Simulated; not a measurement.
System: H₅PbCI₃N₂ (parent space group No. 25, strained and rattled), 12 atoms in the cell.

Method: PBE, plane waves, PAW datasets (generated hard set) in a development build.

Cutoff 700 eV; k-mesh 2×2×2 Γ-centred; Fermi–Dirac smearing of 0.15 eV; no spin polarisation; no spin–orbit coupling.

```yaml
crystal:
  lattice:
    - [0.07393, -0.04402, 6.34621]
    - [6.45584, 0.10596, 0.07551]
    - [0.10619, 6.45704, -0.04507]
  atoms:
    - { symbol: H, position: [0.50052, 0.51052, 0.16602] }
    - { symbol: H, position: [0.49540, 0.50020, 0.76013] }
    - { symbol: H, position: [0.93079, 0.49286, 0.96291] }
    - { symbol: H, position: [0.75380, 0.50257, 0.65372] }
    - { symbol: H, position: [0.75057, 0.50004, 0.27082] }
    - { symbol: Pb, position: [0.20938, 0.00466, 0.46143] }
    - { symbol: C, position: [0.75826, 0.50097, 0.96095] }
    - { symbol: I, position: [0.21422, 0.00745, 0.96310] }
    - { symbol: I, position: [0.70195, 0.00286, 0.46212] }
    - { symbol: I, position: [0.15675, 0.49774, 0.47069] }
    - { symbol: N, position: [0.65875, 0.50358, 0.78399] }
    - { symbol: N, position: [0.65969, 0.50515, 0.15144] }
```
Lattice in Å, positions in fractions of it.

Forces on the other atoms:

```tsv
atom	Fx (eV/Å)	Fy (eV/Å)	Fz (eV/Å)
H1	0.003	0.021	-0.041
H2	0.086	0.232	0.893
H3	0.074	0.029	-0.172
H5	-0.038	2.546	1.751
Pb6	-0.011	-0.049	0.137
C7	0.040	3.173	-1.644
I8	0.015	0.018	0.025
I9	-0.002	0.035	-0.063
I10	0.010	0.058	-0.135
N12	-0.052	-5.445	-0.068
```

Question: What forces (eV/Å) act on N11 and H4, and what is the pressure?

Answer: N11: (-0.106, -1.199, -0.120); H4: (-0.018, 0.579, -0.562). The pressure is 0.91 GPa.

The stress includes the program's correction for the finite plane-wave basis.

The k-mesh is modest, so these values aren't fully converged in k. Spin–orbit coupling is left out, which matters for 6p elements such as Tl, Pb and Bi.
